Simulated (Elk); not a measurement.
# A metal with nuclear charge 44.72 (Ru–Rh)

Fractional nuclear charges stand for the mean of neighbouring elements (the virtual-crystal approximation); no such atom exists.

Elk 11.2.3 (with local patches), all-electron APW+lo, PBE, scalar-relativistic bands, R·Kmax = 7.5, lmax = 8, energies extrapolated to zero smearing, Fermi–Dirac smearing of 0.054 eV, spheres of 2.26 bohr, meshes bcc 18×18×18, fcc 18×18×18, hcp 17×17×9; all structures at 12.29 Å³/atom, hcp at c/a = 1.62. For eight real non-magnetic metals such differences agreed with a second LAPW code within 2 meV/atom on the same meshes, but the meshes themselves leave up to 10 meV/atom. N(EF) comes from the interpolated density of states. The volume was set, not relaxed.

| structure | E − E(bcc, no spin) (meV/atom) | N(EF), interpolated DOS (states/eV/atom) |
| --- | --- | --- |
| bcc | 0.0 | 1.85 |
| fcc | -566.5 | 0.95 |
| hcp | ? | ? |

(1) What belongs in the row "hcp", column "N(EF), interpolated DOS (states/eV/atom)"?

(2) What belongs in the row "hcp", column "E − E(bcc, no spin) (meV/atom)"?

Results:

(1) 1.13.

(2) -546.0.

Cost: 3 timed runs behind this needed 19 to 42 s of wall time each, on one thread of Arm Neoverse V1. Launch command: `OMP_NUM_THREADS=1 elk`. The hosts were shared with other jobs, which can slow a run.
